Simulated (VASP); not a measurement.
# CdSe (P6_3mc) in VASP: a series of runs, part 2 of 2

VASP 6.6.1.

### 3 Single point, PBE

This run uses another cell than the first one, of 29.51 Å³/atom.

The input, INCAR:

```
ALGO     = Normal         # electronic algorithm
EDIFF    = 1E-6           # SCF threshold, eV
ENCUT    = 500            # plane-wave cutoff, eV
GGA      = PE             # functional
GGA_COMPAT= F            
ISIF     = 2              # what is computed and relaxed
ISMEAR   = 0              # smearing method
LASPH    = T              # aspherical terms in the spheres
LCHARG   = F              # write CHGCAR
LREAL    = F              # projectors in reciprocal space
LWAVE    = F              # write WAVECAR
NBANDS   = 26             # bands
NELM     = 120            # most SCF steps
PREC     = Accurate       # precision mode
SIGMA    = 0.01           # smearing width, eV
```

The input, KPOINTS:

```
k-points
0
Gamma
  6 6 4
```

The input, POSCAR:

```
CdSe
1.0
    4.3705043343      0.0000000000      0.0000000000
   -2.1852521672      3.7849685571      0.0000000000
    0.0000000000      0.0000000000      7.1351024248
Cd Se
2 2
Direct
    0.3333333333      0.6666666667      0.0000000000
    0.6666666667      0.3333333333      0.5000000000
    0.3333333333      0.6666666667      0.3850000000
    0.6666666667      0.3333333333      0.8850000000
```

Potentials or basis: VASP PAW PBE potentials, release 64 (Cd, Se).

Launch:

```sh
$ cat potpaw_PBE.64/Cd/POTCAR potpaw_PBE.64/Se/POTCAR > POTCAR
$ mpirun -np 1 vasp_std > vasp.out
```

OUTCAR:

```text
EDIFF = 1E-6
   ENCUT = 500
   GGA = PE
   ISIF = 2
   ISMEAR = 0
   LASPH = T
   LREAL = F
   NELM = 120
   PREC = Accurate

 ion  position               nearest neighbor table
   1  0.333  0.667  0.000-   4 2.65   4 2.65   4 2.65   3 2.75
   2  0.667  0.333  0.500-   3 2.65   3 2.65   3 2.65   4 2.75
   3  0.333  0.667  0.385-   2 2.65   2 2.65   2 2.65   1 2.75
   4  0.667  0.333  0.885-   1 2.65   1 2.65   1 2.65   2 2.75

  LATTYP: Found a hexagonal cell.
 ALAT       =     4.3705043343
 C/A-ratio  =     1.6325581395

  Lattice vectors:

 A1 = (   4.3705043343,   0.0000000000,   0.0000000000)
 A2 = (  -2.1852521672,   3.7849685571,   0.0000000000)
 A3 = (   0.0000000000,   0.0000000000,   7.1351024248)

Analysis of symmetry for initial positions (statically):
=====================================================================
 Subroutine PRICEL returns:
 Original cell was already a primitive cell.

 Routine SETGRP: Setting up the symmetry group for a
 hexagonal supercell.

 Subroutine GETGRP returns: Found 12 space group operations
 (whereof  6 operations were pure point group operations)
 out of a pool of 24 trial point group operations.

The static configuration has the point symmetry C_3v.
 The point group associated with its full space group is C_6v.

Analysis of symmetry for dynamics (positions and initial velocities):
=====================================================================
 Subroutine PRICEL returns:
 Original cell was already a primitive cell.

 Routine SETGRP: Setting up the symmetry group for a
 hexagonal supercell.

 Subroutine GETGRP returns: Found 12 space group operations
 (whereof  6 operations were pure point group operations)
[... 117 lines left out ...]
   EFERMI =   0.00;   METHOD = LEGACY
   ISMEAR =     0;   SIGMA  =   0.01  broadening in eV -4-tet -1-fermi 0-gaus
   EFERMI_NEDOS =   21; number of points for ismear=-14 and -15
   IALGO  =     38    algorithm
   IMIX   =      4    mixing-type and parameters
     AMIX     =   0.40;   BMIX     =  1.00
     AMIX_MAG =   1.60;   BMIX_MAG =  1.00
  volume/ion in A,a.u.               =      29.51       199.13
  Fermi-wavevector in a.u.,A,eV,Ry     =   1.101990  2.082459 16.522669  1.214382
  Thomas-Fermi vector in A             =   2.238426
   LORBIT       =      0    0 simple, 1 ext, 2 COOP (PROOUT), +10 PAW based schemes
   GGA     = PE    functional components
   LHFCALC =     F    Hartree Fock is set to
   AEXX    =    0.0000 exact exchange contribution
   IVDW    =     0    specifies the selected vdW correction
   LEPSILON=     F    determine dielectric tensor
   LRPA    =     F    only Hartree local field effects (RPA)
 non-spin polarized calculation
 Gauss-broadening in eV      SIGMA  =   0.01
  energy-cutoff  :      500.00
  volume of cell :      118.03
 maximum number of plane-waves:      3015
 NGX is ok and might be reduce to    32

 number of electron      36.0000006 magnetization

 Free energy of the ion-electron system (eV)
  ---------------------------------------------------
  ext. energy  EPLUGINS =         0.00000000
  ---------------------------------------------------
  free energy    TOTEN  =       -10.97089748 eV

  energy without entropy =      -10.97089748  energy(sigma->0) =      -10.97089748

 E-fermi :   0.6312     XC(G=0):  -8.6612

 val. band max:        0.5628909989   @ k =   0.0000   0.0000   0.0000
 cond. band min:       1.1561560962   @ k =   0.0000   0.0000   0.0000
 fundamental gap:      0.5932650974
 Fermi energy:         0.6312494399

 k-point     1 :       0.0000    0.0000    0.0000
  band No.  band energies     occupation
      1     -11.7687      2.00000
      2     -11.4434      2.00000
      3      -7.2213      2.00000
      4      -7.2213      2.00000
      5      -7.1726      2.00000
      6      -7.1726      2.00000
[... 598 lines left out ...]
     25       9.1279      0.00000
     26       9.1281      0.00000

------------------------ aborting loop because EDIFF is reached ----------------------------------------

  FORCE on cell =-STRESS in cart. coord.  units (eV):
  Direction    XX          YY          ZZ          XY          YZ          ZX
  --------------------------------------------------------------------------------------
  -------------------------------------------------------------------------------------
  Total        0.9136130      0.9136134     -0.2241788     -0.0000000      0.0000000      0.0000000
  in kB       12.4016310     12.4016361     -3.0430643     -0.0000000      0.0000000      0.0000000
  external PRESSURE =       7.2534010 kB  Pullay stress =       0.0000000 kB

 VOLUME and BASIS-vectors are now :
 -----------------------------------------------------------------------------
  energy-cutoff  :      500.00
  volume of cell :      118.03
      direct lattice vectors                 reciprocal lattice vectors
     4.370504334  0.000000000  0.000000000     0.228806546  0.132101494  0.000000000
    -2.185252167  3.784968557  0.000000000     0.000000000  0.264202987  0.000000000
     0.000000000  0.000000000  7.135102425     0.000000000  0.000000000  0.140152158

 POSITION                                       TOTAL-FORCE (eV/Angst)
 -----------------------------------------------------------------------------------
     -0.00000      2.52331      0.00000        -0.000000     -0.000000      0.243586
      2.18525      1.26166      3.56755        -0.000000     -0.000000      0.243586
     -0.00000      2.52331      2.74701         0.000000     -0.000000     -0.243586
      2.18525      1.26166      6.31457        -0.000000      0.000000     -0.243586
 -----------------------------------------------------------------------------------
    total drift:                               -0.000000     -0.000000      0.000354

  FREE ENERGIE OF THE ION-ELECTRON SYSTEM (eV)
  ---------------------------------------------------
  free  energy   TOTEN  =       -10.9708974763 eV

  energy  without entropy=      -10.9708974763  energy(sigma->0) =      -10.97089748
```

Run time: 52 s. Hardware: 1 thread of Intel Xeon 8481C, shared host; peak memory 0.24 GiB.

What came out:

```
Free energy            : -10.9709 eV
Pressure               : 0.7 GPa
Largest force          : 0.244 eV/Å
Band gap on the k mesh : 0.59 eV
```

Forces on the atoms (eV/Å):
```
Cd   0.000  0.000  0.244
Cd   0.000  0.000  0.244
Se   0.000  0.000 -0.244
Se   0.000  0.000 -0.244
```

Stress tensor (GPa, compression positive):
```
 1.24  0.00  0.00
 0.00  1.24  0.00
 0.00  0.00 -0.30
```

Levels at points of the mesh, in eV from the valence-band top:
```tsv
k point	band 15	band 16	band 17	band 18	band 19	band 20	band 21	band 22
(0.00, 0.00, 0.00)	-0.66	0.00	0.00	0.00	0.59	2.06	5.87	5.87
(0.50, 0.00, 0.00)	-2.36	-1.70	-1.12	-0.76	3.13	3.30	4.82	5.99
(0.00, 0.00, 0.50)	-0.34	-0.34	-0.34	-0.34	2.24	2.24	5.75	5.75
(0.50, 0.00, 0.50)	-1.26	-1.26	-1.18	-1.18	2.96	2.96	4.77	4.77
```

Caveat: semilocal functionals underestimate gaps, and a narrow one can read as zero.

### 4 Single point, PBE

This run uses another cell than the first one, of 28.10 Å³/atom.

The input, INCAR:

```
PREC = Accurate
ENCUT = 500
EDIFF = 1E-6
ISMEAR = 0
SIGMA = 0.01
LREAL = F
LASPH = T
NELM = 120
ALGO = Normal
ISIF = 2
LWAVE = F
LCHARG = F
GGA = PE
NBANDS = 26
GGA_COMPAT = F
```

The input, KPOINTS:

```
regular mesh
0
Gamma
  6 6 4
```

The input, POSCAR:

```
CdSe
1.0
    4.3000000000      0.0000000000      0.0000000000
   -2.1500000000      3.7239100000      0.0000000000
    0.0000000000      0.0000000000      7.0200000000
Cd Se
2 2
Direct
    0.3333333333      0.6666666667      0.0000000000
    0.6666666667      0.3333333333      0.5000000000
    0.3333333333      0.6666666667      0.3850000000
    0.6666666667      0.3333333333      0.8850000000
```

Launch:

```sh
$ cat potpaw_PBE.64/Cd/POTCAR potpaw_PBE.64/Se/POTCAR > POTCAR
$ mpirun -np 1 vasp_std > vasp.out
```

Wall time 45 s (1 thread of Intel Xeon 8481C, shared host); peak memory 0.24 GiB.

The run converged. Its results:

| Quantity | Value |
| --- | --- |
| Free energy | -10.9012 eV |
| Pressure | 3.3 GPa |
| Largest force | 0.292 eV/Å |
| Band gap on the k mesh | 0.70 eV |

Forces in eV/Å, atoms in the order of the input:
```
Cd   0.000  0.000  0.292
Cd   0.000  0.000  0.292
Se   0.000  0.000 -0.292
Se   0.000  0.000 -0.292
```

Stress tensor (GPa, compression positive):
```
4.04 0.00 0.00
0.00 4.04 0.00
0.00 0.00 1.92
```

Levels at points of the mesh, in eV from the valence-band top:
| k point | band 14 | band 15 | band 16 | band 17 | band 18 | band 19 | band 20 | band 21 | band 22 | band 23 |
| --- | --- | --- | --- | --- | --- | --- | --- | --- | --- | --- |
| (0.00, 0.00, 0.00) | -0.72 | -0.72 | -0.01 | 0.00 | 0.00 | 0.70 | 2.12 | 5.88 | 5.88 | 6.13 |
| (0.50, 0.00, 0.00) | -3.72 | -2.57 | -1.86 | -1.24 | -0.83 | 3.23 | 3.30 | 4.80 | 6.16 | 6.65 |
| (0.00, 0.00, 0.50) | -2.57 | -0.37 | -0.37 | -0.37 | -0.37 | 2.34 | 2.34 | 5.83 | 5.83 | 6.25 |
| (0.50, 0.00, 0.50) | -4.24 | -1.38 | -1.38 | -1.29 | -1.29 | 2.99 | 2.99 | 4.78 | 4.78 | 7.78 |

Caveat: the cell stands under pressure; semilocal functionals underestimate gaps, and a narrow one can read as zero.

### 5 The runs side by side

| cell | gap on the mesh (eV) | pressure (GPa) | largest force (eV/Å) |
| --- | --- | --- | --- |
| a = 4.405, b = 4.405, c = 7.191 Å, angles 90.0, 90.0, 120.0°, 4 atoms | 0.54 | -0.3 | 0.22 |
| a = 4.371, b = 4.371, c = 7.135 Å, angles 90.0, 90.0, 120.0°, 4 atoms | 0.59 | 0.7 | 0.24 |
| a = 4.300, b = 4.300, c = 7.020 Å, angles 90.0, 90.0, 120.0°, 4 atoms | 0.70 | 3.3 | 0.29 |

Alike in all rows: task single point; level PBE; potentials or basis VASP PAW PBE potentials, release 64 (Cd, Se); no spin polarisation; k mesh 6 × 6 × 4; cutoff (eV) 500; smearing gaussian 0.01 eV.

Caveats: semilocal functionals underestimate gaps, and a narrow one can read as zero; the cell stands under pressure (at least some runs).

Absolute energies hang on the potentials; compare differences alone.

### 6 How close it comes

Step 2. A measured gap of CdSe is 1.841 eV (2 K; a printed reference work, data compilation); the calculated 0.54 eV misses it by -1.30 eV. So large a miss can be the level of theory's own, or it may mean another phase, state or a wrong row. Spin-orbit coupling on Cd, Se is left out. The value is that of PBE, without temperature or zero-point motion. Semilocal functionals fall short of measured gaps as a rule.

Step 3. A measured gap of CdSe is 1.841 eV (2 K; a printed reference work, data compilation); the calculated 0.59 eV misses it by -1.25 eV. So large a miss can be the level of theory's own, or it may mean another phase, state or a wrong row. Spin-orbit coupling on Cd, Se is left out. The value is that of PBE, without temperature or zero-point motion. Semilocal functionals fall short of measured gaps as a rule.
